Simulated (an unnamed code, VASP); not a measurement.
**Two plane-wave programs on CdSe**

INCAR

```
ALGO     = Normal         # electronic algorithm
DIPOL    = 0.5 0.5 0.500
EDIFF    = 1E-6           # SCF threshold, eV
ENCUT    = 520            # plane-wave cutoff, eV
GGA      = PE             # functional
IDIPOL   = 3            
ISIF     = 2              # what is computed and relaxed
ISMEAR   = 0              # smearing method
IVDW     = 12             # dispersion correction
LASPH    = T              # aspherical terms in the spheres
LCHARG   = F              # write CHGCAR
LDIPOL   = T            
LREAL    = F              # projectors in reciprocal space
LWAVE    = F              # write WAVECAR
NBANDS   = 16             # bands
NELM     = 100            # most SCF steps
PREC     = Accurate       # precision mode
SIGMA    = 0.1            # smearing width, eV
```

KPOINTS

```
k-points
0
Gamma
  6 6 1
```

The input POSCAR:

```
CdSe
1.0
    4.4802285656      0.0000000000      0.0000000000
   -2.2401142828      3.8799917526      0.0000000000
    0.0000000000      0.0000000000     28.0000000000
Cd Se
1 1
Direct
    0.3333333333      0.6666666667      0.5094285714
    0.6666666667      0.3333333333      0.4905714286
```

Input for the unnamed code:

```yaml
crystal:
  lattice:
    - [4.4802285656, 0.0, 0.0]
    - [-2.2401142828, 3.8799917526, 0.0]
    - [0.0, 0.0, 28.0]
  atoms:
    - { symbol: Cd, position: [0.3333333333, 0.6666666667, 0.5094285714] }
    - { symbol: Se, position: [0.6666666667, 0.3333333333, 0.4905714286] }
  periodic: [true, true, false]
basis:
  ecutwfc: 420
kpoints:
  mp_grid: { grid: [6, 6, 1] }
hamiltonian:
  xc: pbe
  dispersion: d3bj
scf:
  occupations: { method: gaussian, width: 0.1 }
output:
  forces: true
  stress: true
  eigenvalues: true
```

The cell was built by a generator and needn't be a form met in nature.

Alike in both runs: task single point; functional PBE; dispersion D3(BJ); k mesh 6 × 6 × 1; occupations gaussian, width 0.1 eV; no spin polarisation.

|  | VASP | unnamed code |
| --- | --- | --- |
| version | VASP 6.6.1 | unnamed code |
| potentials or method | VASP PAW PBE potentials, release 64 (Cd, Se) | scalar-relativistic, plane waves, PAW |
| plane-wave cutoff (eV) | 520 | 420 |
| valence electrons in the cell | 18 | 36 |

VASP gave:

| Quantity | Value |
| --- | --- |
| gap on the k mesh at the Fermi level (eV) | 1.26 |
| least direct gap on the mesh (eV) | 1.26 |
| rms of the force components (eV/Å) | 0.145 |

Q: Estimate the unnamed code's values.

A: gap on the k mesh at the Fermi level (eV): 1.27; least direct gap on the mesh (eV): 1.27; rms of the force components (eV/Å): 0.153.

Atom by atom the forces differ by 0.008 eV/Å (rms over components). The two sets of potentials don't hold the same shells in valence.
